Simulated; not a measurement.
Level of theory: DFT PBE, scalar-relativistic, plane waves, PAW. All cells share a 420 eV cutoff and Γ-centred k meshes spaced at most about 0.3 Å⁻¹ (about 0.25 or finer for metals, 2π included). No spin polarisation.

All energies are static (0 K, no zero-point motion).

Problem. Order these relaxed structures of Zn2GeO3 by energy, lowest first, with the energy over the lowest of them.
A.

```
CELL_PARAMETERS angstrom
2.80691 1.62057 2.54288
-2.80691 1.62057 2.54288
0.00000 -3.24114 2.54288
ATOMIC_POSITIONS crystal
Zn 0.65012 0.65012 0.65012
Zn 0.34988 0.34988 0.34988
Ge 0.00000 0.00000 0.00000
O 0.50000 0.00000 0.00000
O 0.00000 0.50000 0.00000
O 0.00000 0.00000 0.50000
```

B.

```
CELL_PARAMETERS angstrom
5.14141 0.00000 0.00000
-2.57071 4.45259 0.00000
0.00000 0.00000 3.73537
ATOMIC_POSITIONS crystal
Zn 0.33333 0.66667 0.00000
Zn 0.66667 0.33333 0.00000
Ge 0.00000 0.00000 0.50000
O 0.00000 0.00000 0.00000
O 0.33333 0.66667 0.50000
O 0.66667 0.33333 0.50000
```

Solution. A (0 meV/atom), B (220 meV/atom). Forms: A R-3m; B P6/mmm. Counting O atoms around Ge and Zn (those within 1.25 times the shortest such distance or 1.15 times the sum of covalent radii): A has Zn 3, Ge 6; B has Zn 2, Ge 2. Both come from invented guesses. The lowest form computed isn't among them: it has space group P-4m2 (No. 115), 13.5 Å³/atom and lies 114 meV/atom below the best shown.

Cells relaxed within their symmetry can be saddle points. Some structure types and database cells were kept out of the candidates from the start, so a known form may be missing.
